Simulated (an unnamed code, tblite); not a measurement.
WSeS: GFN1-xTB, run from Python

These are simulated results from tblite 0.8.0, not measurements. The cell was built from a prototype and was relaxed with r2SCAN in plane waves (unnamed code). It may be hypothetical. It is a single sheet, repeated along a and b, with vacuum along c. All runs are without spin polarisation.

In-plane lattice: a = 3.247 Å, b = 3.247 Å, γ = 120.0°; thickness between the outer nuclei 3.22 Å. Around W lie 3 S at 2.42 Å and 3 Se at 2.53 Å; around S lie 3 W at 2.42 Å; around Se lie 3 W at 2.53 Å.

tblite solves periodic systems at the zone centre alone, so the script builds a cluster of 3×3×1 conventional cells (27 atoms), which folds in a coarse mesh of k points.

The script, run.py:

```python
import json
from ase import Atoms
from ase.build import make_supercell
from ase.units import Bohr, GPa, Hartree
from tblite.interface import Calculator

atoms = Atoms(['W', 'S', 'Se'],
              cell=[[3.24671671, 0.0, 0.0], [-1.62335836, 2.81173915, 0.0], [0.0, 0.0, 31.03517308]],
              scaled_positions=[[0.333333333, 0.666666667, 0.291803883], [0.666666667, 0.333333333, 0.340967054], [0.666666667, 0.333333333, 0.237209711]],
              pbc=True)
cluster = make_supercell(atoms, [[3, 0, 0], [0, 3, 0], [0, 0, 1]])
calc = Calculator('GFN1-xTB', cluster.numbers, cluster.positions / Bohr, lattice=cluster.cell[:] / Bohr, periodic=cluster.pbc)
calc.set('temperature', 0.02 / Hartree)
calc.set('max-iter', 150)
res = calc.singlepoint()
levels = res.get('orbital-energies') * Hartree
nv = round(res.get('orbital-occupations').sum() / 2)
cells = len(cluster) // len(atoms)
out = {'energy_per_cell': res.get('energy') * Hartree / cells, 'homo': levels[nv - 1], 'lumo': levels[nv],
       'stress': (-res.get('virial') * Hartree / cluster.get_volume() / GPa).tolist(), 'charges': res.get('charges')[:len(atoms)].tolist(), 'electrons': 2 * nv / cells}
json.dump(out, open('results.json', 'w'))
for key, value in out.items():
    print(key, value)
```

Command: `python run.py`.

The log:

```
------------------------------------------------------------
  cycle        total energy    energy error   density error
------------------------------------------------------------
      1     -84.18418499748  -8.4282238E+01   7.1378067E-01
      2     -76.82317954360   7.3610055E+00   7.1038370E-01
      3     -75.07419168292   1.7489879E+00   6.5721523E-01
      4     -83.78557826605  -8.7113866E+00   3.3400600E-01
      5     -85.24628468898  -1.4607064E+00   6.9181563E-02
      6     -85.25757983430  -1.1295145E-02   4.3699423E-02
      7     -85.26239145345  -4.8116192E-03   1.1354901E-02
      8     -85.26275112821  -3.5967476E-04   6.0977328E-04
      9     -85.26275238823  -1.2600214E-06   2.2160257E-04
     10     -85.26275283099  -4.4275717E-07   1.3006851E-04
     11     -85.26275312362  -2.9262920E-07   2.3522196E-06
------------------------------------------------------------

energy_per_cell -257.79085430523264
homo -10.076830988745959
lumo -7.961899583149121
stress [[0.0821505067669698, -7.31824295517382e-07, 1.659589040431757e-09], [-7.31824295421328e-07, 0.08214961916488137, -2.811457197769999e-09], [1.6595890627037292e-09, -2.8114571755080986e-09, -0.23190020507488887]]
charges [0.25417772585781007, -0.16902116336335404, -0.08515623897484892]
electrons 18.0
```

The cycle table is in hartree for the whole cluster, and the lines after it are in eV (the energy for one cell). The printed stress is in GPa and positive in compression, and the pressure is its mean diagonal, here averaged over the vacuum too.

GFN1-xTB gives a gap of 2.11 eV. On the same cell, plane-wave PBE (unnamed code, 12×12×1 k points and the special points) gives a gap of 1.68 eV and r2SCAN a gap of 1.79 eV; on shared hosts these took about 27 and 73 core-seconds on the 3-atom cell. Spin-orbit coupling, left out in all these runs, can cut or reorder the gap by tenths of an eV, up to about 1 eV with Pb or Bi. xTB was fitted to molecules, so gaps, charges and pressures of solids can be far off, and the gap also depends on the size of the cluster.

xTB was fitted mostly to molecules, and a small cluster samples few k points, so gaps, pressures and kinks along a curve can be far from a solid's.

No spin-orbit coupling is included; it can move band edges with weight on the heavy atoms by tenths of an eV.
